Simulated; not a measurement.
Computed with DFT PBE, scalar-relativistic, plane waves, PAW. Settings: cutoff 420 eV, Γ-centred meshes spaced at most about 0.3 Å⁻¹, and about 0.25 Å⁻¹ or finer for metals (2π included), Gaussian smearing. No spin polarisation.

Each guess is relaxed in cell and atoms at zero pressure, on a coarse mesh first where it starts far from rest and then on a converged one. The steps can't lower the symmetry of the start, but it can rise. Energies are static (0 K, no zero-point motion).

Two unrelaxed guesses for Ag3IO:

A.

```yaml
crystal:
  lattice:
    - [4.55986, 0.00000, 0.00000]
    - [0.00000, 4.55986, 0.00000]
    - [0.00000, 0.00000, 4.55986]
  atoms:
    - { symbol: Ag, position: [0.50000, 0.00000, 0.00000] }
    - { symbol: Ag, position: [0.00000, 0.50000, 0.00000] }
    - { symbol: Ag, position: [0.00000, 0.00000, 0.50000] }
    - { symbol: I, position: [0.50000, 0.50000, 0.50000] }
    - { symbol: O, position: [0.00000, 0.00000, 0.00000] }
```

B.

```yaml
crystal:
  lattice:
    - [5.28479, 0.00000, 0.00000]
    - [0.00000, 5.28479, 0.00000]
    - [0.00000, 0.00000, 5.28479]
  atoms:
    - { symbol: Ag, position: [0.50000, 0.00000, 0.00000] }
    - { symbol: Ag, position: [0.00000, 0.50000, 0.00000] }
    - { symbol: Ag, position: [0.00000, 0.00000, 0.50000] }
    - { symbol: I, position: [0.00000, 0.00000, 0.00000] }
    - { symbol: O, position: [0.50000, 0.50000, 0.50000] }
```

**Question.** Do they relax into the same structure? If not, which is lower?

**Answer.** No. A ends lower, by 1.06 eV/atom. A: Pm-3m at 19.0 Å³/atom → Pm-3m (antiperovskite type) at 20.2 Å³/atom; B: Pm-3m at 29.5 Å³/atom → Pm-3m (antiperovskite type) at 30.8 Å³/atom. Counting I or O atoms around Ag (for each partner element, those within 1.25 times its shortest distance or 1.15 times the sum of covalent radii, where it is the nearest in units of that sum or under 1.3), the end of A has Ag 6 and the end of B has Ag 2. End of A. Conventional cell: a = 4.659 Å. Ag has 2 O at 2.33 Å, 4 I at 3.29 Å and 8 Ag at 3.29 Å; around I lie 12 Ag at 3.29 Å; around O lie 6 Ag at 2.33 Å. End of B. Conventional cell: a = 5.360 Å. Around Ag lie 2 I at 2.68 Å, 4 O at 3.79 Å and 8 Ag at 3.79 Å; I has 6 Ag at 2.68 Å; around O lie 12 Ag at 3.79 Å (long contacts).

Ends held by symmetry can be saddle points. Spin–orbit coupling, which can matter for I, is left out.
